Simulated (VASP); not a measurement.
## Be: atomic charges with revPBE+D4

The system is Be.

```
Be
1.0
     2.17396    0.00000    0.00000
     0.00000    2.17396    0.00000
     0.00000    0.00000    2.17396
Be
1
Direct
  0.00000 0.00000 0.00000
```

The cell was built by a generator and needn't be a form met in nature.

- Program: VASP 6.6.1
- Task: atomic charges
- Functional: revPBE
- Dispersion: D4
- Potentials or basis: VASP PAW PBE potentials, release 64 (Be_sv)
- Cutoff: 520 eV
- k mesh: 12 × 12 × 12
- Occupations: tetrahedron
- Spin: collinear spin, ferromagnetic start
- Starting moments: [0.5] μB
- Fixed moment: 4 μB
- Further INCAR settings: ALGO = Normal; EDIFF = 1e-06

```yaml
Pressure: 93.8 GPa
Net_moment: 4.00 μB per cell
Site_moments: Be +2.72 μB
Valence_electrons_inside_the_program's_atomic_spheres: Be 2.72
Dispersion_energy_per_atom: -0.182 eV
```

Wall time 10 s on 1 thread of Intel(R) Xeon(R) Platinum 8259CL CPU @ 2.50GHz (Skylake/Cascade Lake), with other jobs on the host, peak memory 0.11 GiB.

Caveat: the moment is held away from its start; the pressure on the cell as given is tens of GPa; the PAW data sets were made with another functional, which shifts forces and pressure a little; the total moment is fixed, so each spin has its own Fermi level.
